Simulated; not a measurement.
A generator proposed this cell of Na₃Nb₂O.

Space group P4/mmm (No. 123). a = 3.189 Å, b = 3.189 Å, c = 9.655 Å, α = 90.00°, β = 90.00°, γ = 90.00°
```
atom  site  symmetry       x       y       z
  Na    2g       4mm  0.0000  0.0000  0.8391
  Na    1b     4/mmm  0.0000  0.0000  0.5000
  Nb    2h       4mm  0.5000  0.5000  0.3248
   O    1c     4/mmm  0.5000  0.5000  0.0000
```

Computed with DFT PBE, scalar-relativistic, plane waves, PAW. Settings: cutoff 420 eV, Γ-centred mesh 6×6×2 on the computed 6-atom cell, Gaussian smearing of 0.10 eV; no spin polarisation.

Energies over the elements count from the elements' standard structures at the same level (O₂ as a molecule), with no fitted energy shifts.

Question: What does a single point on this coarse mesh give?

Answer: The pressure is 8.0 GPa (the mean over three directions, positive in compression), the largest force is 3.99 eV/Å, and the energy is +1.06 eV/atom against the elements. The shortest distance is 2.74 Å.

Question: Is it a good guess?

Answer: A rough one: relaxing gains about 0.87 eV/atom (the start's value is from the coarse mesh, so the gain is rough) in 32 ionic steps and ends at +0.19 eV/atom on the finer mesh. The symmetry stays P4/mmm (No. 123). The volume per atom grows by 12.7 %, from 16.4 to 18.5 Å³. The shortest distance goes from 2.74 Å (Na–O) to 2.33 Å (Na–O). The ratio c/a of the conventional cell changes by a factor of 1.82. Conventional cell: a = 2.720 Å, c = 14.965 Å. Na on a site of symmetry 4mm is surrounded by 4 O at 2.33 Å and 5 Na at 2.62–2.72 Å; Nb has 4 Nb at 2.72 Å and 4 Na at 3.52 Å; O has 8 Na at 2.33 Å and 4 O at 2.72 Å; 1 more site not described.

The last run used a 14×14×4 mesh (in the run's order of axes) for its 6-atom cell and Gaussian smearing of 0.10 eV. The cell is a metal run without spin; a magnetic state may lie lower. The relaxation can't lower the symmetry of the start, and the grade says only how near the guess is to its own end. Symmetry constrained the relaxation, so the result can be a saddle point. Another cell of Na3Nb2O relaxed alike, in Cmmm, lies 50 meV/atom lower, so this cell isn't the stable form at this level.

Wall times with 6 atoms in the input, where recorded: PBE single point (2 runs), 3.6 to 16 s each; PBE cell relaxation (3 runs), 1.8 to 4.6 min each. They ran on one thread of Intel Xeon Platinum 8259CL (Skylake/Cascade Lake). Launch command: `dft run input.yaml --threads 1 --pin off --max-ram 2560MiB --backend cpu --events-out ev --progress --plain --runs-dir out`. This isn't a like-for-like benchmark. The hosts were shared with other jobs. The program was a development build.
